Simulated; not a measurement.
**YLu3O6: the band gap up the ladder of functionals**

An exercise on one series of results from a longer session: the logs are not shown, and one member is left open.

Program: an electronic-structure code. PAW datasets, plane waves. These are computed values for a spin-unpolarised cell that may be hypothetical; none is a measurement.

**The system as given**

The cell was relaxed beforehand with r2SCAN.

It is monoclinic, Pm (No. 6); conventional cell a = 5.777 Å, b = 3.589 Å, c = 6.217 Å, β = 90.0°, 12.89 Å³ an atom. Lu has 7 O at 2.15–2.52 Å; Lu has 7 O at 2.15–2.53 Å; O has 4 Lu at 2.14–2.30 Å; O has 3 Lu at 2.15–2.27 Å and 1 Y at 2.19 Å; O has 4 Lu at 2.48–2.59 Å and 2 Y at 2.50 Å.

Structure file:

```xyz
10
Lattice="5.7775 0.0000 -0.0003 0.0000 3.5886 0.0000 -0.0003 0.0000 6.2170" Properties=species:S:1:pos:R:3 pbc="T T T"
Lu    4.3397    0.0000    2.0638
Lu    1.4490    1.7943    1.0498
O     2.0436    0.0000    2.0664
O     3.7145    1.7943    1.0604
O    -0.0181    0.0000    0.0316
Y     4.3709    1.7943    5.1883
Lu    1.4703    0.0000    4.1278
O     2.0064    1.7943    5.1846
O     3.7189    0.0000    4.1198
O     0.0134    1.7943    3.0832
```

Set-up of the first run:

input.yaml

```yaml
crystal:
  lattice:
    - [5.7774714205, 0.0, -0.0002537856]
    - [0.0, 3.588634775, 0.0]
    - [-0.0002635532, 0.0, 6.21700259]
  atoms:
    - { symbol: Lu, position: [0.7511529258, 0.0, 0.331988792] }
    - { symbol: Lu, position: [0.2508152672, 0.5, 0.1688713014] }
    - { symbol: O, position: [0.3537393405, 0.0, 0.3323889096] }
    - { symbol: O, position: [0.6429307672, 0.5, 0.1705859011] }
    - { symbol: O, position: [-0.0031259676, 0.0, 0.0050753667] }
    - { symbol: "Y", position: [0.7565775891, 0.5, 0.8345673531] }
    - { symbol: Lu, position: [0.2545261394, 0.0, 0.6639645355] }
    - { symbol: O, position: [0.3473188636, 0.5, 0.833945418] }
    - { symbol: O, position: [0.6437211161, 0.0, 0.6626868707] }
    - { symbol: O, position: [0.0023439584, 0.5, 0.495925532] }
kpoints:
  mp_grid: { grid: [4, 8, 4] }
  band_path:
    path:
      - [0.0, 0.0, 0.0]
      - [-4.612652811255e-34, 0.5, -2.599698141378e-18]
      - [2.810329524637e-21, 0.5, 0.5]
      - [2.810329524637e-21, 1.627003622807e-34, 0.5]
      - [0.0, 0.0, 0.0]
      - [-0.5, -1.277489490913e-18, 0.5]
      - [-0.5, 0.5, 0.5]
      - [-4.612652811255e-34, 0.5, -2.599698141378e-18]
      - [-0.5, 0.5, -4.25018933879e-17]
      - [-0.5, -1.277489490913e-18, -3.990266037101e-17]
      - [0.0, 0.0, 0.0]
    npoints: 10
hamiltonian:
  xc: pbe
scf:
  occupations: { method: fermi_dirac, width: 0.02 }
  n_extra_bands: 6
output:
  forces: true
  stress: true
  eigenvalues: true
```

Launch:

```sh
> dft run input.yaml --threads 4 --pin off --max-ram 6451MiB --backend cpu --events-out ev --progress --plain --runs-dir out
```

Among the steps run: Band structure with PBE; r2SCAN at the same geometry; HSE06 at the same geometry; PBE+SOC at the same geometry; Single point with PBE0.

One table of the session follows, with a row left open; its other results are not shown here.

| level | gap (eV) |
| --- | --- |
| PBE | ? |
| r2SCAN | 4.64 |
| HSE06 | 5.63 |
| PBE+SOC | 3.96 |
| PBE0 | 6.35 |

Q: Estimate the row for PBE from the others.

**Answer.** gap (eV): 4.00. In the column «gap (eV)» it lies between PBE+SOC (3.96) and r2SCAN (4.64).

Meshes: PBE 4×8×4, r2SCAN 4×8×4, HSE06 4×4×2, PBE+SOC 4×8×4, PBE0 4×4×2

PBE reaches 71 % of the HSE06 value, and r2SCAN 82 %. PBE0 lies 0.72 eV above HSE06, which differs from it by screening the long-range exchange.

Limits of these values: Warnings in the runs' records: stress scf threshold loose, stress exchange threshold loose.

Time and hardware: 5 timed runs behind this (inputs of 10 atoms) took 19 s to 1.9 min of wall time each (median 1.7 min), on 4 threads of Intel Xeon Platinum 8488C (Sapphire Rapids). For example: PBE band structure, 19 s; r2SCAN single point, 20 s; HSE06 single point, 1.7 min; PBE0 single point, 1.8 min. The times give a sense of scale, and aren't a controlled comparison. The hosts were shared, and the program was a development build.
